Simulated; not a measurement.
An input:

```yaml
crystal:
  lattice:
    - [-2.2438589898, 2.2438589898, 1.2251470084]
    - [2.2438589898, -2.2438589898, 1.2251470084]
    - [2.2438589898, 2.2438589898, -1.2251470084]
  atoms:
    - { symbol: Mn, position: [0.0, 0.0, 0.0] }
    - { symbol: Mn, position: [0.75, 0.25, 0.5] }
hamiltonian:
  xc: pbesol
  pseudopotentials:
    kind: paw
    paw:
      Mn: "pseudopotentials/Mn.paw"
basis:
  ecutwfc: 420
  fft_grid_basis: typed
kpoints:
  mp_grid: { grid: [14, 14, 10], shift: [0, 0, 0] }
magnetization:
  spin_polarized: false
scf:
  occupations: { method: fermi_dirac, width: 0.1 }
relax:
  max_steps: 60
  f_tol: 0.01
  cell: {}
output:
  write_density: true
  write_potential: true
  elf: true
  volumetric_format: npy
```

Terminal output

```
Warning: the record states the generating functional pbe (its physics header spells it `PBE`), which answers neither for hamiltonian.xc's functional nor for the pbesol family's — results may be inconsistent (PPs are generated against a specific XC)
Warning: crystal.symmetry: narrowed to the stabiliser of the k-point mesh — unitary ops 16 → 4; excluded 12 operations that carry a point of the 14×14×10 mesh (shift [0, 0, 0]) off the mesh (the run samples exactly the mesh kpoints.mp_grid names, as under crystal.symmetry.detect: false, and its converged state has the mesh's symmetry, not the crystal's; ε∞, the Born charges and the force constants of a linear response (`dielectric:` by the response, `phonons.method: dfpt`) are averaged over those of the crystal's operations that the state keeps within a tolerance, where `mesh_tensors`, `unaveraged_element` or `gamma_mean_max_change_ev_ang2` stands beside them; a row that `dielectric.field_direction` solves alone is averaged likewise, with nothing beside; a Γ-centred mesh of equal divisions is mapped onto itself by every operation and keeps the whole group, as does a half-shifted one under kpoints.further_shifts: images)
Engine: dft, aarch64-unknown-linux-gnu
Pseudopotentials: kind: paw
Pseudopotential: Mn, paw, valence charge 15, recommended cutoff 420 eV (normal) 
Functional definition: PBEsol
  exchange = pbesol_x
  correlation = pbesol_c
Crystal: 2 atoms, lattice volume = 24.674 Å³
Basis set: ecut = 420 eV, 485 PW (Γ), exchange–correlation on 48×48×48 points (8 copies of the dense FFT grid, shifted against one another)
Bands: 19, of which v1, the nominal top of the filled ones, is band 15 counted from 1 (14 counted from 0)
Symmetry: 4 space group operations
k-points: 534 of 1960
Non-local potential: Mn, projectors of the file, l = 0: 3, l = 1: 2, l = 2: 3, l = 3: 1
PAW form: soft (Blöchl's): semilocal exchange-correlation on the pseudo side does not see the compensation charge
PAW frozen core: Mn, regenerated for the run's functional, and the local potential with it (the file was generated under x = pbe(κ = 0.804, μ = 0.2195149727645171), c = pbe(β = 0.06672455060314922))
PAW one-centre angular grid: Mn, 590 points (default); XC on 64 Gauss nodes
Initial density: superposition of atomic densities (neutral atoms: chi_scale 0, normalization atom), corrected by the library's trained network
Initial wavefunctions: pseudopotential atomic-orbital guess
Functional: x = pbesol(κ = 0.804, μ = 0.12345679012345678), c = pbesol(β = 0.046)
SCF iter   1: F=—  HF=-7736.093517 eV  |F-HF|=—  |Δ(HF+E_count)|=         —  Δρ=2.14e-2  dr2=6.50e-2  ethr=1.77e-3  ⟨swp⟩=4.2  Hψ=79614  notcnv=0
automatic band count: the SCF goes on with 23 bands, as 19 were too few: the levels above may hold too much charge
SCF iter   2: F=—  HF=-7736.080705 eV  |F-HF|=—  |Δ(HF+E_count)|=   1.28e-2  Δρ=9.09e-3  dr2=1.37e-2  ethr=2.17e-4  ⟨swp⟩=2.0  Hψ=19522  notcnv=0  defer=79
SCF iter   3: F=—  HF=-7736.077672 eV  |F-HF|=—  |Δ(HF+E_count)|=   3.03e-3  Δρ=7.16e-4  dr2=5.87e-5  ethr=4.56e-5  ⟨swp⟩=2.0  Hψ=18727  notcnv=0  defer=79
SCF iter   4: F=—  HF=-7736.077640 eV  |F-HF|=—  |Δ(HF+E_count)|=   3.20e-5  Δρ=3.10e-4  dr2=6.46e-6  ethr=1.96e-7  ⟨swp⟩=2.1  Hψ=20256  notcnv=0  defer=79
SCF iter   5: F=—  HF=-7736.077640 eV  |F-HF|=—  |Δ(HF+E_count)|=   6.59e-7  Δρ=5.46e-5  dr2=2.47e-7  ethr=2.15e-8  ⟨swp⟩=2.4  Hψ=19520  notcnv=0  defer=79
SCF iter   6: F=-7736.077640 eV  HF=-7736.077640 eV  |F-HF|=2.25e-9  |Δ(HF+E_count)|=   3.73e-7  Δρ=3.68e-6  dr2=1.29e-9  ethr=3.33e-10  ⟨swp⟩=7.9  Hψ=72231  notcnv=0
SCF 1 converged in 6 iterations: F = -7736.077640 eV  dr2 = 1.29e-9
relax step   1: F+E_penalty+E_count = -7736.07763991 eV  Δ(F+E_penalty+E_count) = +0.000e0 eV  max|allowed force component| = 1.583e-3 eV/Å  Δτ_max = 0.0000 Å  P = -21.282 GPa  Ω = 24.674 Å³  (6 SCF iters, dr2 threshold 1.00e-7 eV, accepted)
...
SCF iter   6: F=-7737.584345 eV  HF=-7737.584345 eV  |F-HF|=1.82e-12  |Δ(HF+E_count)|=  9.09e-13  Δρ=7.52e-10  dr2=5.04e-17  ethr=1.00e-12  ⟨swp⟩=2.2  Hψ=33559  notcnv=0
SCF 32 converged in 6 iterations: F = -7737.584345 eV  dr2 = 5.04e-17
relax step  32: F+E_penalty+E_count = -7737.58434547 eV  Δ(F+E_penalty+E_count) = -2.774e-6 eV  max|allowed force component| = 8.975e-6 eV/Å  Δτ_max = 0.0000 Å  P = -0.003 GPa  Ω = 20.661 Å³  stress off target by 1.27e-2 GPa  SCF on the basis re-selected at this cell (its energy is not comparable with the rows above)  (6 SCF iters)
basis re-selected at this cell: Δ(F+E_penalty+E_count) = -2.774e-6 eV, ΔP = -0.000 GPa vs the last step (what re-selecting the basis moved, of the pressure what is left beyond the Pulay correction that the steps carried, after the strain that the cell walked since its last selection, with what the two solves' SCF thresholds leave and, on support functions, any second-order correction that the steps lacked; it is no measure of the basis error at this ecutwfc). This SCF's stress stands 1.27e-2 GPa from its target on what of the cell is left free (relax.cell.stress_tol is 5.00e-2 GPa) and its largest allowed force component is 8.98e-6 eV/Å (relax.f_tol is 1.00e-2 eV/Å): within both
SCF converged after 6 iterations
Free energy (F): -7737.584345 eV
Harris-Foulkes:  -7737.584345 eV  (|F-HF|=1.82e-12)
Internal energy: -7737.496940 eV  (E = F + TS)
E sigma→0 (E₀):  -7737.540643 eV
Entropy (-TS):   -0.087406 eV (-43.703 meV/atom)
Fermi energy:    20.996522 eV
--- Per-component energies (eV) ---
  E_band       = -289.292254
  E_kinetic    = 620.151468
  E_local      = -3040.847290  (includes V_loc(G=0)·N_el)
  E_nonlocal   = 474.874581
  E_hartree    = 1268.489985
  E_xc         = -231.505403
  E_vxc        = -297.876373  (∫ρ·V_xc dr)
  E_paw        = -2532.548498  (= ΣΔE_a)
  E_vpaw       = -582.574591  (= ΣTr[D̂ρ^β])
  E_aug_tail   = -0.000018  (compensation charges beyond the density's cutoff)
  E_ewald      = -4296.451065
  E_core_change = 0.339301  (= ΣΔE_core)
  E_smearing   = -0.087406  (= −TS)
  E_closure    = -0.000000  (closes the sum)
  Σ components = -7737.584345   (vs F -7737.584345, Δ=0.00e0)
--- Forces (eV/Å), atoms counted from 1 ---
  atom   1  Mn     0.00000898    -0.00000898    -0.00000000
  atom   2  Mn    -0.00000898     0.00000898     0.00000000
  max |Σ_I F_I| component: 0.00e0 eV/Å
--- Stress (GPa, compression-positive) ---
       -0.001455      -0.001193       0.005996
       -0.001193      -0.001455       0.005996
        0.005996       0.005996      -0.005608
  P = ⅓ Tr σ = -0.0028 GPa (-0.028 kbar)
--- Band table (eV; the first three rows and the last of 534) ---
  k-point 0: bands = ["-57.9229", "-57.7285", "-27.1594", "-26.3963", "-26.3963", "-26.2750", "-26.2750", "-26.2554", "12.5669", "16.3270", "19.9769", "19.9771", "19.9820", "20.4878", "20.4879", "21.0363", "21.0364", "21.7601", "22.7192", "22.7193", "30.7239", "41.9208", "45.3466"]
  k-point 1: bands = ["-57.9182", "-57.7333", "-27.1380", "-26.3934", "-26.3933", "-26.2783", "-26.2780", "-26.2780", "12.6788", "16.3172", "19.9360", "19.9362", "19.9372", "20.4428", "20.4429", "21.1344", "21.1346", "21.4474", "22.7162", "22.7163", "31.2095", "41.8027", "45.1096"]
  k-point 2: bands = ["-57.9045", "-57.7473", "-27.0757", "-26.3848", "-26.3848", "-26.3444", "-26.2866", "-26.2866", "13.0074", "16.2577", "19.8123", "19.8597", "19.8599", "20.3236", "20.3238", "20.7234", "21.3765", "21.3766", "22.6939", "22.6939", "32.4748", "41.4905", "44.4897"]
  k-point 533: bands = ["-57.7076", "-57.7076", "-27.1082", "-27.1082", "-26.4870", "-26.4870", "-26.4856", "-26.4856", "16.4350", "16.4350", "18.1890", "18.1890", "21.1888", "21.1888", "21.8912", "21.8912", "23.0745", "23.0745", "24.3152", "24.3152", "31.4430", "31.4430", "41.0565"]
--- Relaxed structure (29 steps of the walk, 28 accepted, 3 SCFs on fresh bases) ---
  F+E_penalty+E_count = -7737.58434547 eV   max|allowed force component| = 8.975e-6 eV/Å   (the final SCF, on the basis selected at the relaxed cell)
  cell:  # Å, volume = 20.6605 Å³
    - [-1.3556758140179617, 1.6494116736459534, 1.209127457132836]
    - [1.6494116736459534, -1.3556758140179617, 1.209127457132836]
    - [2.761515638156005, 2.761515638156005, -0.6711496922328793]
  atoms:
    - { symbol: Mn, position: [0.04166920977213293, -0.04166920977213293, 0.0] }
    - { symbol: Mn, position: [0.708330790227867, 0.29166920977213295, 0.49999999999999983] }
```

The PBEsol relaxation behind this (2 atoms in its input) took 4.1 min on 2 threads (processor not recorded). The program was a development build.
